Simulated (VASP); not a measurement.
# W4C3 in VASP: work function with PBE

Aim: the work function of W4C3 with PBE.

Everything below comes from runs of VASP 6.6.1. Logs are shortened: lines on timing, memory, paths and dates and some standing lists are left out, and cuts for length are marked.

### 1 Starting point

The cell holds a slab with vacuum, 7 atoms: a = 2.923 Å, b = 2.923 Å, c = 30.949 Å, α = 90.00°, β = 90.00°, γ = 120.00°.

The cell was built by a generator and needn't be a form met in nature.

### 2 Work function, PBE

INCAR reads:

```
PREC = Accurate ; ENCUT = 520
EDIFF = 1E-6 ; ISMEAR = 1
SIGMA = 0.1 ; LREAL = False
LASPH = True ; NELM = 80
ALGO = Normal ; ISIF = 2
LWAVE = False ; LCHARG = True
LDIPOL = True ; IDIPOL = 3
DIPOL = 0.5 0.5 0.500 ; GGA = PE
LVHAR = True ; LVACPOTAV = True
KPAR = 2
```

KPOINTS reads:

```
regular mesh
0
Gamma
  13 13 1
```

POSCAR reads:

```
W4C3
1.0
    1.4613884900      2.5311991400      0.0000000000
   -2.9227769700      0.0000000000      0.0000000000
    0.0000000000      0.0000000000     30.9490871400
W C
4 3
Direct
    0.0000000000      0.0000000000      0.3617619700
    0.0000000000      0.0000000000      0.4539206600
    0.0000000000      0.0000000000      0.5460793400
    0.0000000000      0.0000000000      0.6382380300
    0.6666670000      0.3333330000      0.4078413100
    0.6666670000      0.3333330000      0.5000000000
    0.6666670000      0.3333330000      0.5921586900
```

Potentials or basis: VASP PAW PBE potentials, release 64 (W_sv, C).

Run with:

```
> cat potpaw_PBE.64/W_sv/POTCAR potpaw_PBE.64/C/POTCAR > POTCAR
> mpirun -np 2 vasp_std > vasp.out
```

OUTCAR:

```text
PREC = Accurate
   ENCUT = 520
   EDIFF = 1E-6
   ISMEAR = 1
   LREAL = False
   LASPH = True
   NELM = 80
   ISIF = 2
   GGA = PE

 ion  position               nearest neighbor table
   1  0.000  0.000  0.362-   5 2.21   5 2.21   5 2.21   2 2.85
   2  0.000  0.000  0.454-   6 2.21   5 2.21   6 2.21   6 2.21   5 2.21   5 2.21   3 2.85   1 2.85

   3  0.000  0.000  0.546-   6 2.21   7 2.21   6 2.21   6 2.21   7 2.21   7 2.21   2 2.85   4 2.85

   4  0.000  0.000  0.638-   7 2.21   7 2.21   7 2.21   3 2.85
   5  0.667  0.333  0.408-   1 2.21   2 2.21   1 2.21   1 2.21   2 2.21   2 2.21
   6  0.667  0.333  0.500-   2 2.21   3 2.21   2 2.21   3 2.21   2 2.21   3 2.21
   7  0.667  0.333  0.592-   4 2.21   3 2.21   4 2.21   4 2.21   3 2.21   3 2.21

  LATTYP: Found a hexagonal cell.
 ALAT       =     2.9227770023
 C/A-ratio  =    10.5889320724

  Lattice vectors:

 A1 = (   1.4613884900,   2.5311991400,   0.0000000000)
 A2 = (  -2.9227769700,   0.0000000000,   0.0000000000)
 A3 = (   0.0000000000,   0.0000000000,  30.9490871400)

Analysis of symmetry for initial positions (statically):
=====================================================================
 Subroutine PRICEL returns:
 Original cell was already a primitive cell.

 Routine SETGRP: Setting up the symmetry group for a
 hexagonal supercell.

 Subroutine GETGRP returns: Found 12 space group operations
 (whereof 12 operations were pure point group operations)
 out of a pool of 24 trial point group operations.

The static configuration has the point symmetry D_3h.

Analysis of symmetry for dynamics (positions and initial velocities):
=====================================================================
 Subroutine PRICEL returns:
 Original cell was already a primitive cell.

 Routine SETGRP: Setting up the symmetry group for a
 hexagonal supercell.

 Subroutine GETGRP returns: Found 12 space group operations
 (whereof 12 operations were pure point group operations)
 out of a pool of 24 trial point group operations.

The dynamic configuration has the point symmetry D_3h.

 Subroutine INISYM returns: Found 12 space group operations
 (whereof 12 operations are pure point group operations),
 and found     1 'primitive' translations

----------------------------------------------------------------------------------------

                                     Primitive cell

  volume of cell :     228.9654

  direct lattice vectors                    reciprocal lattice vectors
     1.461388490  2.531199140  0.000000000     0.000000000  0.395069666  0.000000000
    -2.922776970  0.000000000  0.000000000    -0.342140372  0.197534834  0.000000000
     0.000000000  0.000000000 30.949087140     0.000000000  0.000000000  0.032311131

  length of vectors
     2.922777002  2.922776970 30.949087140     0.395069666  0.395069671  0.032311131

  position of ions in fractional coordinates (direct lattice)
     0.000000000  0.000000000  0.361761970
     0.000000000  0.000000000  0.453920660
     0.000000000  0.000000000  0.546079340
     0.000000000  0.000000000  0.638238030
     0.666667000  0.333333000  0.407841310
     0.666667000  0.333333000  0.500000000
     0.666667000  0.333333000  0.592158690

  ion indices of the primitive-cell ions
   primitive index   ion index
                 1           1
                 2           2
                 3           3
                 4           4
                 5           5
                 6           6
                 7           7

----------------------------------------------------------------------------------------

 KPOINTS: regular mesh

Automatic generation of k-mesh.
 Grid dimensions read from file:
 generate k-points for:   13   13    1

 Generating k-lattice:

  Cartesian coordinates                     Fractional coordinates (reciprocal lattice)
     0.000000000  0.030389974  0.000000000     0.076923077  0.000000000  0.000000000
    -0.026318490  0.015194987  0.000000000    -0.000000000  0.076923077  0.000000000
     0.000000000  0.000000000  0.032311131     0.000000000  0.000000000  1.000000000

  Length of vectors
     0.030389974  0.030389975  0.032311131

  Shift w.r.t. Gamma in fractional coordinates (k-lattice)
     0.000000000  0.000000000  0.000000000

 Subroutine IBZKPT returns following result:
 ===========================================

 Found     21 irreducible k-points:

 Following reciprocal coordinates:
            Coordinates               Weight
  0.000000  0.000000  0.000000      1.000000
  0.076923  0.000000  0.000000      6.000000
  0.153846  0.000000  0.000000      6.000000
  0.230769  0.000000  0.000000      6.000000
  0.307692  0.000000  0.000000      6.000000
  0.384615  0.000000  0.000000      6.000000
[... 13 lines left out ...]
  0.384615  0.230769  0.000000      6.000000
  0.307692  0.307692  0.000000      6.000000
   k-points           NKPTS =     21   k-points in BZ     NKDIM =     21   number of bands    NBANDS=     40
   number of dos      NEDOS =    301   number of ions     NIONS =      7
   total plane-waves  NPLWV = 138240
   dimension x,y,z NGX =    24 NGY =   24 NGZ =  240
   dimension x,y,z NGXF=    48 NGYF=   48 NGZF=  480
   ions per type =               4   3
   NGX,Y,Z   is equivalent  to a cutoff of  13.65, 13.65, 12.89 a.u.
   NGXF,Y,Z  is equivalent  to a cutoff of  27.30, 27.30, 25.78 a.u.
 SYSTEM =  unknown system
   PREC   = accura    normal or accurate (medium, high low for compatibility)
   ISTART =      0    job   : 0-new  1-cont  2-samecut
   ICHARG =      2    charge: 1-file 2-atom 10-const
   ISPIN  =      1    spin polarized calculation?
   LNONCOLLINEAR =      F non collinear calculations
   LSORBIT =      F    spin-orbit coupling
   LASPH  =      T    aspherical Exc in radial PAW
   ENCUT  =  520.0 eV  38.22 Ry    6.18 a.u.   5.43  5.43 57.54*2*pi/ulx,y,z
   NELM   =     80;   NELMIN=  2; NELMDL= -5     # of ELM steps
   EDIFF  = 0.1E-05   stopping-criterion for ELM
   LREAL  =      F    real-space projection
   EDIFFG = 0.1E-04   stopping-criterion for IOM
   NSW    =      0    number of steps for IOM
   IBRION =     -1    ionic relax: 0-MD 1-quasi-New 2-CG
   NFREE  =      0    steps in history (QN), initial steepest desc. (CG)
   ISIF   =      2    stress and relaxation
   ISYM   =      2    0-nonsym 1-usesym 2-fastsym
   POTIM  = 0.5000    time-step for ionic-motion
   TEBEG  =    0.0;   TEEND  =   0.0 temperature during run
   PSTRESS=    0.0 pullay stress
   NELECT =      68.0000    total number of electrons
   NUPDOWN=      -1.0000    fix difference up-down
   EMIN   =  10.00;   EMAX   =-10.00  energy-range for DOS
   EFERMI =   0.00;   METHOD = LEGACY
   ISMEAR =     1;   SIGMA  =   0.10  broadening in eV -4-tet -1-fermi 0-gaus
   EFERMI_NEDOS =   21; number of points for ismear=-14 and -15
   IALGO  =     38    algorithm
   IMIX   =      4    mixing-type and parameters
     AMIX     =   0.40;   BMIX     =  1.00
     AMIX_MAG =   1.60;   BMIX_MAG =  1.00
  volume/ion in A,a.u.               =      32.71       220.73
  Fermi-wavevector in a.u.,A,eV,Ry     =   1.092248  2.064049 16.231823  1.193005
  Thomas-Fermi vector in A             =   2.228510
   LORBIT       =      0    0 simple, 1 ext, 2 COOP (PROOUT), +10 PAW based schemes
   GGA     = PE    functional components
   LHFCALC =     F    Hartree Fock is set to
   AEXX    =    0.0000 exact exchange contribution
   IVDW    =     0    specifies the selected vdW correction
   LEPSILON=     F    determine dielectric tensor
   LRPA    =     F    only Hartree local field effects (RPA)
 non-spin polarized calculation
 Methfessel and Paxton  Order N= 1 SIGMA  =   0.10
  energy-cutoff  :      520.00
  volume of cell :      228.97
 maximum number of plane-waves:      6283
 NGX is ok and might be reduce to    24
   NGX = 11   NGY = 11   NGZ =115

 dipolmoment           0.000000      0.000000     -0.000000 electrons x Angstroem

 number of electron      68.0000005 magnetization

 dipolmoment           0.000000      0.000000      0.000000 electrons x Angstroem

 Free energy of the ion-electron system (eV)
  ---------------------------------------------------
  ext. energy  EPLUGINS =         0.00000000
  ---------------------------------------------------
  free energy    TOTEN  =       -77.15682841 eV

  energy without entropy =      -77.15817319  energy(sigma->0) =      -77.15727667

 E-fermi :   0.7985     XC(G=0):  -5.4829

 val. band max:        0.7556170832   @ k =   0.1538   0.0000   0.0000
 cond. band min:       0.8490872623   @ k =   0.0769   0.0769   0.0000
 fundamental gap:      0.0934701791
 Fermi energy:         0.7985161937

 k-point     1 :       0.0000    0.0000    0.0000
  band No.  band energies     occupation
      1     -73.6464      2.00000
      2     -73.6275      2.00000
      3     -73.4981      2.00000
      4     -73.4980      2.00000
      5     -38.2837      2.00000
      6     -38.0737      2.00000
[... 32 lines left out ...]
     39       1.9586     -0.00000
     40       2.5179     -0.00000

 k-point     2 :       0.0769    0.0000    0.0000
  band No.  band energies     occupation
      1     -73.6433      2.00000
      2     -73.6245      2.00000
      3     -73.4952      2.00000
      4     -73.4951      2.00000
      5     -38.2752      2.00000
      6     -38.0666      2.00000
[... 32 lines left out ...]
     39       1.6397     -0.00000
     40       2.4533     -0.00000

 k-point     3 :       0.1538    0.0000    0.0000
  band No.  band energies     occupation
      1     -73.6348      2.00000
      2     -73.6161      2.00000
      3     -73.4872      2.00000
      4     -73.4871      2.00000
      5     -38.2517      2.00000
      6     -38.0469      2.00000
[... 724 lines left out ...]
  band No.  band energies     occupation
      1     -73.5877      2.00000
      2     -73.5695      2.00000
      3     -73.4428      2.00000
      4     -73.4428      2.00000
      5     -38.1549      2.00000
      6     -38.1193      2.00000
[... 32 lines left out ...]
     39       3.4610      0.00000
     40       4.3348      0.00000

 k-point    21 :       0.3077    0.3077    0.0000
  band No.  band energies     occupation
      1     -73.5866      2.00000
      2     -73.5684      2.00000
      3     -73.4418      2.00000
      4     -73.4417      2.00000
      5     -38.1163      2.00000
      6     -38.0998      2.00000
[... 32 lines left out ...]
     39       3.3906      0.00000
     40       4.2187      0.00000

------------------------ aborting loop because EDIFF is reached ----------------------------------------

  FORCE on cell =-STRESS in cart. coord.  units (eV):
  Direction    XX          YY          ZZ          XY          YZ          ZX
  --------------------------------------------------------------------------------------
  -------------------------------------------------------------------------------------
  Total       -6.0404855     -6.0404856     -4.1550209     -0.0000000      0.0000000     -0.0000000
  in kB      -42.2680869    -42.2680880    -29.0746138     -0.0000001      0.0000000     -0.0000000
  external PRESSURE =     -37.8702629 kB  Pullay stress =       0.0000000 kB

 VOLUME and BASIS-vectors are now :
 -----------------------------------------------------------------------------
  energy-cutoff  :      520.00
  volume of cell :      228.97
      direct lattice vectors                 reciprocal lattice vectors
     1.461388490  2.531199140  0.000000000     0.000000000  0.395069666  0.000000000
    -2.922776970  0.000000000  0.000000000    -0.342140372  0.197534834  0.000000000
     0.000000000  0.000000000 30.949087140     0.000000000  0.000000000  0.032311131

 POSITION                                       TOTAL-FORCE (eV/Angst)
 -----------------------------------------------------------------------------------
      0.00000      0.00000     11.19620        -0.000000      0.000000      1.133303
      0.00000      0.00000     14.04843         0.000000      0.000000     -0.360583
      0.00000      0.00000     16.90066         0.000000      0.000000      0.360583
      0.00000      0.00000     19.75288         0.000000      0.000000     -1.133303
      0.00000      1.68747     12.62232        -0.000000     -0.000000     -0.800215
      0.00000      1.68747     15.47454        -0.000000      0.000000     -0.000000
      0.00000      1.68747     18.32677         0.000000     -0.000000      0.800215
 -----------------------------------------------------------------------------------
    total drift:                               -0.000998     -0.000576      0.000000

  FREE ENERGIE OF THE ION-ELECTRON SYSTEM (eV)
  ---------------------------------------------------
  free  energy   TOTEN  =       -77.1568284058 eV

  energy  without entropy=      -77.1581731870  energy(sigma->0) =      -77.15727667

 vacuum level on the upper side and lower side of the slab         5.642         5.642
```

Run time: 5 min. Hardware: 2 MPI ranks of Intel Xeon Platinum 8375C at 2.90GHz (Ice Lake), shared host; peak memory 0.42 GiB.

Results:

```
Free energy                     : -77.1568 eV
Largest force                   : 1.133 eV/Å
Band gap on the k mesh          : none (metal or under the smearing width)
Work function of the upper face : 4.84 eV
Work function of the lower face : 4.84 eV
```

Forces on the atoms (eV/Å):
```
W    0.000  0.000  1.133
W    0.000  0.000 -0.361
W    0.000  0.000  0.361
W    0.000  0.000 -1.133
C    0.000  0.000 -0.800
C    0.000  0.000  0.000
C    0.000  0.000  0.800
```
